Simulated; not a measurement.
Level of theory: DFT PBE, scalar-relativistic, plane waves, PAW. Settings: cutoff 420 eV, Γ-centred meshes spaced at most about 0.3 Å⁻¹, and about 0.25 Å⁻¹ or finer for metals (2π included), Gaussian smearing. No spin polarisation.

Temperature and zero-point effects are left out.

Two forms of In5Sb were relaxed alike.

A. Space group P-62m (No. 189), hexagonal, a = 5.890 Å, c = 5.557 Å. In on a site of symmetry m2m has 10 In at 3.38–3.41 Å and 2 Sb at 3.40 Å; around In on a site of symmetry -6 lie 9 In at 3.40–3.41 Å and 3 Sb at 3.40 Å; around Sb lie 12 In at 3.40 Å.

B. Space group R32 (No. 155), trigonal, a = 5.857 Å, c = 16.950 Å. In on a site of symmetry 2 is surrounded by 10 In at 3.37–3.47 Å and 2 Sb at 3.43 Å; In on a site of symmetry 3 has 3 Sb at 3.38 Å and 9 In at 3.38–3.47 Å; around Sb lie 12 In at 3.38–3.43 Å.

Question: Which placement of the atoms is lower in energy, and by how much?

Answer: They are level within the accuracy (2 meV/atom apart, with B the lower in these runs). The two share one framework of sites and differ in which element sits where. A has In and Sb ordered on hcp sites, space group P-62m (No. 189), 27.8 Å³/atom and no gap on its mesh; B has In and Sb ordered on hcp sites, space group R32 (No. 155), 28.0 Å³/atom and no gap. Counting In atoms around Sb (those within 1.25 times the shortest such distance or 1.15 times the sum of covalent radii, 1.27 where that leaves under three; the shortest distance is added where it exceeds 1.18 times the sum of covalent radii), A and B both have Sb 12 from 3.4 Å. Both come from invented guesses. The lowest form computed isn't among them: it has space group P-1 (No. 2), 27.9 Å³/atom and lies 9 meV/atom below the best shown. Checks on A: unstable against strain, though with no imaginary mode at Γ (other wave vectors untested).

The k mesh leaves some 4 meV/atom of noise in the energy of each metallic cell. Spin–orbit coupling, which can matter for Sb, is left out. Cells relaxed within their symmetry can be saddle points.
